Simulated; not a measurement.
Level of theory: DFT PBE, scalar-relativistic, plane waves, PAW. Several structures of Sn3TeN4 from a search were relaxed, and the powder pattern of one of them was computed from 10° to 70° in 2θ (λ = 1.5406 Å).

Cu Kα1 powder pattern (kinematic, no thermal factors).
```json
{"2θ (°)": "10.38", "relative intensity": "4"}
{"2θ (°)": "17.23", "relative intensity": "11"}
{"2θ (°)": "20.16", "relative intensity": "18"}
{"2θ (°)": "27.16", "relative intensity": "100"}
{"2θ (°)": "31.48", "relative intensity": "3"}
{"2θ (°)": "31.58", "relative intensity": "70"}
{"2θ (°)": "33.32", "relative intensity": "16"}
{"2θ (°)": "33.76", "relative intensity": "57"}
{"2θ (°)": "34.87", "relative intensity": "11"}
{"2θ (°)": "36.10", "relative intensity": "10"}
{"2θ (°)": "36.48", "relative intensity": "12"}
{"2θ (°)": "38.14", "relative intensity": "5"}
{"2θ (°)": "40.97", "relative intensity": "6"}
{"2θ (°)": "42.41", "relative intensity": "19"}
{"2θ (°)": "44.17", "relative intensity": "7"}
{"2θ (°)": "45.19", "relative intensity": "4"}
{"2θ (°)": "45.50", "relative intensity": "12"}
{"2θ (°)": "46.09", "relative intensity": "2"}
{"2θ (°)": "47.68", "relative intensity": "3"}
{"2θ (°)": "49.32", "relative intensity": "22"}
{"2θ (°)": "53.42", "relative intensity": "3"}
{"2θ (°)": "53.76", "relative intensity": "1"}
{"2θ (°)": "53.82", "relative intensity": "26"}
{"2θ (°)": "54.03", "relative intensity": "11"}
{"2θ (°)": "54.58", "relative intensity": "4"}
{"2θ (°)": "55.24", "relative intensity": "18"}
{"2θ (°)": "56.03", "relative intensity": "5"}
{"2θ (°)": "56.89", "relative intensity": "2"}
{"2θ (°)": "57.95", "relative intensity": "3"}
{"2θ (°)": "58.26", "relative intensity": "2"}
{"2θ (°)": "60.47", "relative intensity": "3"}
{"2θ (°)": "60.79", "relative intensity": "1"}
{"2θ (°)": "61.51", "relative intensity": "19"}
{"2θ (°)": "61.55", "relative intensity": "8"}
{"2θ (°)": "62.90", "relative intensity": "3"}
{"2θ (°)": "63.33", "relative intensity": "6"}
{"2θ (°)": "63.70", "relative intensity": "6"}
{"2θ (°)": "64.70", "relative intensity": "5"}
{"2θ (°)": "65.69", "relative intensity": "4"}
{"2θ (°)": "65.94", "relative intensity": "4"}
{"2θ (°)": "66.72", "relative intensity": "3"}
{"2θ (°)": "66.96", "relative intensity": "4"}
{"2θ (°)": "68.50", "relative intensity": "5"}
{"2θ (°)": "69.78", "relative intensity": "1"}
{"2θ (°)": "69.98", "relative intensity": "2"}
```

Question: Which structure gives it?
A.

```
Sn Te N
1.0
     3.79505    0.00000    0.00000
     0.00000    5.44070    0.00000
     0.00000    0.00000   17.38024
Sn Te N
3 1 4
Direct
  0.50000 0.50000 0.50000
  0.50000 0.00000 0.00000
  0.50000 0.00000 0.50000
  0.00000 0.50000 0.00000
  0.14488 0.00000 0.24532
  0.85512 0.00000 0.75468
  0.85512 0.00000 0.24532
  0.14488 0.00000 0.75468
```

B.

```
Sn Te N
1.0
     3.39147    0.00000    0.00000
     0.00000    8.51879    0.00000
     0.00000    0.00000    5.14164
Sn Te N
3 1 4
Direct
  0.00000 0.22756 0.03651
  0.50000 0.00000 0.55096
  0.00000 0.77244 0.03651
  0.50000 0.50000 0.37074
  0.50000 0.19035 0.80180
  0.00000 0.00000 0.29912
  0.50000 0.80965 0.80180
  0.00000 0.50000 0.10255
```

C.

```
Sn Te N
1.0
     4.81388   -4.23445    0.00000
     4.81388    4.23445    0.00000
    -4.01602    0.00000    4.91672
Sn Te N
3 1 4
Cartesian
  2.4069 -2.1172 0.0000
  2.4069 2.1172 0.0000
  4.8139 0.0000 0.0000
  2.8059 0.0000 2.4584
  1.5622 -3.6705 3.5055
  4.0496 -3.6705 1.4112
  4.0496 3.6705 1.4112
  1.5622 3.6705 3.5055
```

Answer: B. Its strongest line, at 2θ = 27.16°, has d = λ/(2 sin θ) = 3.280 Å and is the (0 2 1) reflection of the conventional Pmm2 cell with a = 3.391 Å, b = 8.519 Å, c = 5.142 Å. The others have their strongest lines at 10.2° (Pmmm); 32.0° (C2/m). In energy it lies 281 meV/atom above the lowest of those shown.

These are computed cells and needn't be stable.

Cost: 3 of the runs behind this (PBE cell relaxation; inputs of 8 atoms) needed 90 s to 9 min of wall time each, on one thread of Arm Neoverse V1. Launch command: `dft run input.yaml --threads 1 --pin off --max-ram 2560MiB --backend cpu --events-out ev --progress --plain --runs-dir out`. The hosts were shared with other jobs. The program was a development build.
